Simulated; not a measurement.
Relaxing cobalt (simple cubic)

Method: DFT, BLYP, plane waves (420 eV) with PAW, scalar-relativistic. (PAW data from PBE, frozen cores regenerated.)

k-point mesh 12×12×12, Fermi-Dirac smearing 0.05 eV, starting moments 1.70, -1.70 μB. Cell and atoms relax.

Starting structure:

```xyz
2
Lattice="0.0000 2.2868 2.2868 2.2868 0.0000 2.2868 2.2868 2.2868 0.0000" Properties=species:S:1:pos:R:3 pbc="T T T"
Co    0.0000    0.0000    0.0000
Co    2.2868    2.2868    2.2868
```

Question: The pressure at the start is 7.0 GPa. By how much does the volume change?

Answer: From 11.96 to 12.44 Å³ per atom, 4.0 %. The final cell has a = 2.317 Å.

Question: How much energy does the relaxation gain?

Answer: 10.1 meV per atom.

Path of the relaxation (the plane waves are chosen anew near the end, which can shift the energy a little):

```json
{"step": "0", "E − E(final) (meV/atom)": "10.13", "V (Å³/atom)": "11.959", "P (GPa)": "7.00", "max force (eV/Å)": "0.000"}
{"step": "1", "E − E(final) (meV/atom)": "2.67", "V (Å³/atom)": "12.202", "P (GPa)": "3.23", "max force (eV/Å)": "0.000"}
{"step": "2", "E − E(final) (meV/atom)": "0.59", "V (Å³/atom)": "12.418", "P (GPa)": "0.19", "max force (eV/Å)": "0.000"}
{"step": "3", "E − E(final) (meV/atom)": "0.60", "V (Å³/atom)": "12.431", "P (GPa)": "0.01", "max force (eV/Å)": "0.000"}
{"step": "4", "E − E(final) (meV/atom)": "0.00", "V (Å³/atom)": "12.431", "P (GPa)": "0.14", "max force (eV/Å)": "0.000"}
{"step": "5", "E − E(final) (meV/atom)": "0.01", "V (Å³/atom)": "12.441", "P (GPa)": "0.00", "max force (eV/Å)": "0.000"}
{"step": "6", "E − E(final) (meV/atom)": "0.00", "V (Å³/atom)": "12.441", "P (GPa)": "0.00", "max force (eV/Å)": "0.000"}
```

Question: Which magnetic state does it end in?

Answer: non-magnetic.

Run time: the BLYP relaxation behind this (2 atoms in its input) took 12 s of wall time on 2 threads (processor not recorded). The program was a development build.
